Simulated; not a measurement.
Calculated with an electronic-structure code: Cu2SnHgS4, settings compared

Run with:

```bash
dft run input.yaml --threads 1 --pin off --max-ram 2560MiB --backend cpu --events-out ev --progress --plain --runs-dir out
```

The input file (plane waves):

```yaml
crystal:
  lattice:
    - [0.0, 5.542692, 0.0]
    - [5.542692, 0.0, 0.0]
    - [2.771346, 2.771346, -5.428725]
  atoms:
    - { symbol: Sn, position: [0.5, 0.5, 0.0] }
    - { symbol: S, position: [0.3973, 0.3973, 0.7236] }
    - { symbol: S, position: [0.6027, 0.1209, 0.2764] }
    - { symbol: S, position: [0.8791, 0.8791, 0.7236] }
    - { symbol: S, position: [0.1209, 0.6027, 0.2764] }
    - { symbol: Cu, position: [0.75, 0.25, 0.5] }
    - { symbol: Cu, position: [0.25, 0.75, 0.5] }
    - { symbol: Hg, position: [0.0, 0.0, 0.0] }
  symmetry: { tolerance: 0.0003 }
kpoints:
  mp_grid: { grid: [4, 4, 4], shift: [0, 0, 0] }
magnetization:
  spin_polarized: false
scf:
  occupations: { method: methfessel_paxton, width: 0.0227 }
hamiltonian:
  pseudopotentials: { kind: paw }
  xc: r2scan
basis:
  ecutwfc: 500
output:
  forces: true
  stress: true
  eigenvalues: true
```

Origin of the cell: a known structure type with other elements, at an estimated volume, so it need not be a known compound.

Output of this run (shortened):

```
Pseudopotentials: kind: paw
Pseudopotential: Sn, paw, valence charge 14, recommended cutoff 500 eV (meta_gga), Sn.paw
Pseudopotential: S, paw, valence charge 6, recommended cutoff 500 eV (meta_gga), S.paw
Pseudopotential: Cu, paw, valence charge 19, recommended cutoff 500 eV (meta_gga), Cu.paw
Pseudopotential: Hg, paw, valence charge 20, recommended cutoff 500 eV (meta_gga), Hg.paw
Functional definition: r2SCAN
  exchange = r2scan_x(k0 = k0, k1 = k1, a1 = a1)
  correlation = r2scan_c
Crystal: 8 atoms, lattice volume = 166.778 Å³
Basis set: ecut = 500 eV, 4235 PW (Γ), exchange–correlation on 180×180×200 points (64 copies of the dense FFT grid, shifted against one another)
Bands: 58, of which v1, the nominal top of the filled ones, is band 48 counted from 1 (47 counted from 0)
[… 15 lines left out …]
Initial density: superposition of atomic densities (neutral atoms: chi_scale 0, normalization atom), corrected by the library's trained network
Functional: x = r2scan, c = r2scan; τ floored in thin density (d = 2e-4 eV/Å³)
SCF iter   1: F=—  HF=-36755.288979 eV  Δρ=2.33e-2  dr2=6.13e-1  dr2_τ=4.65e-2  defer=2
SCF iter   2: F=—  HF=-36755.339279 eV  S|Δr|=    0.00e0  Δρ=2.03e-2  dr2=4.19e-1  dr2_τ=4.63e-3  defer=46
SCF iter   3: F=—  HF=-36755.235132 eV  S|Δr|=    0.00e0  Δρ=4.68e-3  dr2=2.59e-2  dr2_τ=6.03e-4  defer=40
SCF iter   4: F=—  HF=-36755.231966 eV  S|Δr|=    0.00e0  Δρ=9.14e-4  dr2=1.93e-3  dr2_τ=3.20e-4  defer=27
SCF iter   5: F=—  HF=-36755.231464 eV  S|Δr|=    0.00e0  Δρ=5.37e-4  dr2=2.71e-4  dr2_τ=2.53e-6  defer=27
SCF iter   6: F=—  HF=-36755.231550 eV  S|Δr|=    0.00e0  Δρ=1.15e-4  dr2=4.37e-5  dr2_τ=1.11e-6  defer=27
SCF iter   7: F=—  HF=-36755.231432 eV  S|Δr|=    0.00e0  Δρ=6.25e-5  dr2=5.01e-6  dr2_τ=1.19e-7  defer=27
SCF iter   8: F=—  HF=-36755.231433 eV  S|Δr|=    0.00e0  Δρ=9.38e-6  dr2=3.04e-7  dr2_τ=7.80e-9  defer=27
SCF iter   9: F=-36755.231433 eV  HF=-36755.231433 eV  S|Δr|=    0.00e0  Δρ=2.72e-6  dr2=1.97e-8  dr2_τ=7.98e-10
SCF 1 converged in 9 iterations: F = -36755.231433 eV  dr2 = 1.97e-8
SCF converged after 9 iterations
Stability not checked: this state was not tested for a lower state beside it, because cold or Methfessel-Paxton smearing, or corrected tetrahedra, fill the levels in a way that the test cannot read (fill_not_monotonic; […]
Free energy (F): -36755.231433 eV
Harris-Foulkes:  -36755.231433 eV  (|F-HF|=1.04e-8)
Internal energy: -36755.231490 eV  (E = F + TS)
E sigma→0 (E₀):  -36755.231447 eV
Entropy (-TS):   0.000057 eV (0.007 meV/atom)
Fermi energy:    8.897662 eV
--- Per-component energies (eV) ---
  E_band       = -1655.945271
  E_kinetic    = 1818.190293
  E_local      = -16146.494827  (includes V_loc(G=0)·N_el)
  E_nonlocal   = 965.629041
  E_hartree    = 7261.124111
  E_xc         = -1113.401624
  E_vxc        = -1015.662536  (∫ρ·V_xc dr)
  E_paw        = -19944.840168  (= ΣΔE_a)
  E_vpaw       = -1861.294801  (= ΣTr[D̂ρ^β])
  E_aug_tail   = 0.000675  (compensation charges beyond the density's cutoff)
  E_vtau       = 61.436998  (kinetic-family band-sum trace: ∫τ·v_τ [+ j·A + Jᵃ·Aᵃ] dr)
  E_ewald      = -9594.984100
  E_core_change = -0.454891  (= ΣΔE_core)
  E_smearing   = 0.000057  (= −TS)
  Σ components = -36755.231433   (vs F -36755.231433, Δ=0.00e0)
[… 4 lines left out …]
  atom   4  S     -0.009492    -0.009492     0.374977
  atom   5  S     -0.009492     0.009492    -0.374977
  atom   6  Cu    -0.000000     0.000000     0.000000
  atom   7  Cu    -0.000000    -0.000000    -0.000000
  atom   8  Hg    -0.000000     0.000000     0.000000
  max |Σ_I F_I| component: 5.85e-18 eV/Å
--- Stress (GPa, compression-positive) ---
        1.880394       0.000000       0.000000
        0.000000       1.880394       0.000000
        0.000000       0.000000       2.226137
  P = ⅓ Tr σ = 1.9956 GPa (19.956 kbar)
```

The same input was run again with these changes:

1. `hamiltonian.xc` r2scan → pbe; `hamiltonian.dispersion` default → d3bj; `scf.occupations.method` methfessel_paxton → gaussian; `scf.occupations.width` 0.0227 → 0.001
2. `hamiltonian.xc` r2scan → rpbe; `basis.ecutwfc` 500 → "350 eV"
3. `hamiltonian.hubbard` default → { sites: [{ species: Cu, l: d, u_eff: 4.0 }], double_counting: amf }; `basis.xc_grid` default → 4

```json
{"run": "base", "end": "converged", "SCF iterations": "9", "P (GPa)": "2.00", "max force component (eV/Å)": "0.375", "moment (μB)": "–", "ΔE(σ→0) (meV/atom)": "0"}
{"run": "1", "end": "converged", "SCF iterations": "8", "P (GPa)": "1.34", "max force component (eV/Å)": "0.522", "moment (μB)": "–", "ΔE(σ→0) (meV/atom)": "–"}
{"run": "2", "end": "converged", "SCF iterations": "8", "P (GPa)": "6.77", "max force component (eV/Å)": "0.475", "moment (μB)": "–", "ΔE(σ→0) (meV/atom)": "–"}
{"run": "3", "end": "converged", "SCF iterations": "9", "P (GPa)": "2.00", "max force component (eV/Å)": "0.378", "moment (μB)": "–", "ΔE(σ→0) (meV/atom)": "–"}
```

Energies are compared only where functional, datasets, charge and starting cell are the same.

Not properties of the system: run 2 (too coarse or loose: `basis.ecutwfc` = "350 eV").

Caveats of the base run: no spin-orbit coupling, though heavy elements are present.

Run 1: no moments, though an odd count or open d shells may carry them; the k mesh is coarse if the cell is a metal.
Run 2: forces of this functional can be a tenth off on datasets made under PBE; no moments, though an odd count or open d shells may carry them; the cutoff lies below the datasets' advice; the k mesh is coarse if the cell is a metal.
Run 3: no moments, though an odd count or open d shells may carry them; the k mesh is coarse if the cell is a metal.

The base run took 33 s of wall time on 1 CPU thread(s) of a shared host, from the program's own first density.
